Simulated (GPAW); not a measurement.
CeO:

```xyz
2
Lattice="0.0000 2.6332 2.6332 2.6332 0.0000 2.6332 2.6332 2.6332 0.0000" Properties=species:S:1:pos:R:3 pbc="T T T"
Ce    0.0000    0.0000    0.0000
O     1.3166    1.3166    1.3166
```

The cell comes from a database or a generator and needn't be the stable form of this composition.

Base run:

- Program: GPAW 26.7.0
- Functional: PBE
- Potentials or basis: GPAW PAW data sets (gpaw-data 1.2.1)
- Cutoff: 600 eV
- Basis: pw
- k mesh: 6 × 6 × 6
- Occupations: gaussian, width 0.05 eV
- Spin: collinear spin, ferromagnetic start
- Starting moments: [1.0, 0.0] μB
- Hubbard terms: Ce f U = 6 eV

Its results: band gap on the k mesh none (metal or under the smearing width); pressure 20.5 GPa; net moment 1.51 μB per cell; site moments Ce +1.03; O -0.03 μB.

After a change of settings the same cell gave: band gap on the k mesh none (metal or under the smearing width); pressure 12.5 GPa; net moment 1.87 μB per cell; site moments Ce +1.02; O +0.01 μB. Which change was it?
A. hubbard terms from Ce f U = 6 eV to Ce f U = 5 eV
B. hubbard terms from Ce f U = 6 eV to none
C. hubbard terms from Ce f U = 6 eV to Ce f U = 5 eV; start of the occupation matrix from atoms to spherical
D. spin from collinear spin, ferromagnetic start to collinear spin, random start; moments at the start from [1.0, 0.0] to [0.63, 0.0]

B.

Caveats: the cutoff is short for stress and forces, so pressures can be off by a GPa or more; one-centre terms of the f shell are cut off; the magnetic or orbital state may not be the lowest; spin-orbit coupling is left out, which moves the levels of the heavy elements; without U or exact exchange the f levels are misplaced, which can close gaps and shift moments and volumes (some runs).

Run times: 7 timed runs behind this (inputs of 2 atoms) took 42 s to 13 min of wall time each (median 91 s), on one thread of Intel Xeon 6975P-C (Granite Rapids) or Intel Xeon at 2.5 GHz (Skylake/Cascade Lake). The hosts were shared, so the times are rough.
